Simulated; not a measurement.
These are results of an electronic-structure code, DFT PBE, scalar-relativistic, plane waves, PAW, not measurements. Settings: cutoff 420 eV, Γ-centred meshes spaced at most about 0.3 Å⁻¹, and about 0.25 Å⁻¹ or finer for metals (2π included), Gaussian smearing. Spin is collinear in cells that carry moments; the others ran without spin or lost their moments.

Each guess is relaxed in cell and atoms at zero pressure, on a coarse mesh first where it starts far from rest and then on a converged one. The steps can't lower the symmetry of the start, but it can rise. Energies are static (0 K, no zero-point motion).

Two unrelaxed guesses for Mg5NiS6:

A. (collinear spin from parallel moments)

```yaml
crystal:
  lattice:
    - [6.72112, 0.00000, 0.00000]
    - [-3.36056, 5.82066, 0.00000]
    - [0.00000, 0.00000, 6.05009]
  atoms:
    - { symbol: Mg, position: [0.33333, 0.66667, 0.00000] }
    - { symbol: Mg, position: [0.00000, 0.00000, 0.00000] }
    - { symbol: Mg, position: [0.66667, 0.33333, 0.00000] }
    - { symbol: Mg, position: [0.33333, 0.66667, 0.50000] }
    - { symbol: Mg, position: [0.66667, 0.33333, 0.50000] }
    - { symbol: Ni, position: [0.00000, 0.00000, 0.50000] }
    - { symbol: S, position: [0.33333, 0.00000, 0.25000] }
    - { symbol: S, position: [0.00000, 0.33333, 0.25000] }
    - { symbol: S, position: [0.66667, 0.66667, 0.25000] }
    - { symbol: S, position: [0.66667, 0.00000, 0.75000] }
    - { symbol: S, position: [0.33333, 0.33333, 0.75000] }
    - { symbol: S, position: [0.00000, 0.66667, 0.75000] }
```

B. (collinear spin from parallel moments)

```yaml
crystal:
  lattice:
    - [3.82102, 0.00000, 0.00000]
    - [0.00000, 3.82102, 0.00000]
    - [0.00000, 0.00000, 16.21123]
  atoms:
    - { symbol: Mg, position: [0.00000, 0.00000, 0.66667] }
    - { symbol: Mg, position: [0.50000, 0.50000, 0.83333] }
    - { symbol: Mg, position: [0.00000, 0.00000, 0.00000] }
    - { symbol: Mg, position: [0.50000, 0.50000, 0.16667] }
    - { symbol: Mg, position: [0.00000, 0.00000, 0.33333] }
    - { symbol: Ni, position: [0.50000, 0.50000, 0.50000] }
    - { symbol: S, position: [0.00000, 0.00000, 0.83333] }
    - { symbol: S, position: [0.50000, 0.50000, 0.00000] }
    - { symbol: S, position: [0.00000, 0.00000, 0.16667] }
    - { symbol: S, position: [0.50000, 0.50000, 0.33333] }
    - { symbol: S, position: [0.00000, 0.00000, 0.50000] }
    - { symbol: S, position: [0.50000, 0.50000, 0.66667] }
```

Question: Do they relax into the same structure? If not, which is lower?

Answer: No. B ends lower, by 22 meV/atom. A: P-31m at 19.7 Å³/atom → P-31m at 17.4 Å³/atom; B: P4/mmm at 19.7 Å³/atom → P4/mmm at 17.1 Å³/atom. Counting S atoms around Mg and Ni (those within 1.25 times the shortest such distance or 1.15 times the sum of covalent radii, 1.27 where that leaves under three; a plus sign parts nearer from farther groups), the end of A has Mg 6, Ni 6 and the end of B has Mg 6, Ni 2+4. End of A. Conventional cell: a = 6.286 Å, c = 6.084 Å. Mg on a site of symmetry 32 is surrounded by 6 S at 2.63 Å and 2 Mg at 3.04 Å; Ni is surrounded by 6 S at 2.53 Å and 2 Mg at 3.04 Å; S has 1 Ni at 2.53 Å and 5 Mg at 2.58–2.63 Å; 2 more sites not described. End of B. Conventional cell: a = 3.657 Å, c = 15.349 Å. Mg on a site of symmetry 4mm has 6 S at 2.45–2.60 Å; around Ni lie 2 S at 2.35 Å and 4 S at 2.59 Å; S on a site of symmetry 4mm has 6 Mg at 2.59–2.63 Å; 5 more sites not described.

Shaken at random and relaxed again, the end of A came back. Shaken at random and relaxed again, the end of B came back. The k mesh leaves some 4 meV/atom of noise in the energy of each metallic cell. No Hubbard U is applied to the 3d shell of Ni. Another magnetic order may lie lower.
